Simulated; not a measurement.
# CsBr: a single-point run

Aim: a sound single-point run of CsBr. The structure is shown as the input types it. The cell is built on a prototype (zincblende) and needn't be the phase found in nature.

Computed with an electronic-structure code (density functional or hybrid calculation with the settings of its input, plane waves (as first typed), unless a step's input says otherwise).

6 further runs of the same task are left out: 1 for a known fault of the program, 5 that didn't finish.

### 1 The structure to begin with

Symmetry: F-43m, No. 216, cubic system. The conventional cell has a = 8.184 Å, b = 8.184 Å, c = 8.184 Å, α = 90.00°, β = 90.00°, γ = 90.00°. Cs (site symmetry -43m) is surrounded by 4 Br at 3.54 Å. Br (site symmetry -43m) has 4 Cs at 3.54 Å as nearest neighbours.

As a file:

```
Cs Br
1.0
     0.00000    4.09177    4.09177
     4.09177    0.00000    4.09177
     4.09177    4.09177    0.00000
Cs Br
1 1
Direct
  0.00000 0.00000 0.00000
  0.25000 0.25000 0.25000
```

### 2 Input and run

input.yaml reads:

```yaml
crystal:
  lattice:
    - [0.0, 4.0917654463, 4.0917654463]
    - [4.0917654463, 0.0, 4.0917654463]
    - [4.0917654463, 4.0917654463, 0.0]
  atoms:
    - { symbol: Cs, position: [0.0, 0.0, 0.0] }
    - { symbol: Br, position: [0.25, 0.25, 0.25] }
kpoints:
  mp_grid: { grid: [4, 4, 4] }
hamiltonian:
  xc: r2scan
scf:
  occupations: { method: fixed }
  n_extra_bands: 4
  max_iter: 64
output:
  forces: true
  stress: true
  eigenvalues: true
basis:
  ecutwfc: 120
```

On the command line:

```
$ dft run input.yaml --threads 4 --pin off --max-ram 3686MiB --backend cpu --events-out ev --progress --plain --runs-dir out
```

**Question.** How will this run end, and is anything wrong with its input?

The run converged and reported no error, with warnings (cutoff below recommended). Its log warns: «basis.ecutwfc = 120 eV is below the records' recommended 500 eV ...»

Look at the input: basis.ecutwfc is 120. With so few plane waves the basis is incomplete by a wide margin. The potentials' recommended cutoff is 500 eV.

The test: delete basis.ecutwfc (the default then holds).

Run times: of two timed runs behind this (inputs of 2 atoms), the shorter took 0.96 s of wall time and the longer 2.9 s, on 4 threads (processor not recorded). For example: r2SCAN single point, 2.9 s. The program was a development build.
